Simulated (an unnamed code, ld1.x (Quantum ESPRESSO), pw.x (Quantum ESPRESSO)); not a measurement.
**Equation-of-state test of one ultrasoft potential (Ti)**

ld1.x (Quantum ESPRESSO) 7.5 input, shortened:

```
&input
   title='Ti', zed=22., rel=1, dft='PBESOL', iswitch=3,
   config='[Ar] 3d2 4s2 4p0'
 /
 &inputp
   pseudotype=3, tm=.true., lloc=-1, rcloc=2.95,
   nlcc=.false.,
   which_augfun='PSQ', rmatch_augfun=1.70
 /
6
4S  1  0   2.00   0.00  2.35  2.85  0.0
4S  1  0   0.00   4.60  2.35  2.85  0.0
4P  2  1   0.00   0.00  3.50  4.65  0.0
4P  2  1   0.00   0.35  3.50  4.65  0.0
3D  3  2   2.00   0.00  2.05  2.80  0.0
3D  3  2   0.00   0.70  2.05  2.80  0.0
 &test
   configts(1)='3d2 4s2 4p0'
 /
```

Crystal test: sc Ti in pw.x 7.5, no spin, 13³ k-points, Fermi–Dirac smearing 0.01 Ry, cutoffs 40/320 Ry. The reference is all-electron LAPW (unnamed code) with the same functional, mesh and smearing; V0 and B0 come from Birch–Murnaghan fits to the pressures at five volumes. Errors are pseudo minus all-electron; Δ is the rms difference of the E(V) curves that follow from these fits, minima aligned, over ±6 % about the mean V0. Mesh and smearing are coarse, so the numbers serve the comparison and aren't converged zero-temperature values; the lattice is a test structure that the element need not adopt.

```csv
V (Å³/atom),P all-electron (GPa),P pseudo (GPa)
16.796,4.20,9.71
17.238,1.76,7.18
17.680,-0.42,4.88
18.122,-2.37,2.79
18.564,-4.12,0.89
```

All-electron: a0 = 2.601 Å (V0 = 17.59 Å³/atom), B0 = 83.9 GPa.

Pseudopotential: mean pressure error (GPa): +5.28. The pressure does not cross zero within the volumes sampled, so no fit is given. The largest radius (4.65 bohr) exceeds half the bond length (2.46 bohr), so the spheres overlap, which is one possible source of error among others. This is a poor potential for the solid. Atomic configuration tests: 1 of 7 tests not solved or not reliable.

At the middle volume, how do free energy and pressure move when the wave cutoff is lowered (ecutrho held at 320 Ry)?

```
cutoff (Ry)  shift of F (meV/atom)  shift of P (GPa)
         18                   +7.3             -0.09
         24                   +1.1             -0.02
         32                   +0.5             -0.02
```

The run at the middle volume (84 k-points, 8 iterations) took about 4 s on one core of a shared host (Neoverse-V1, 32 threads, 247 GiB, load 18).
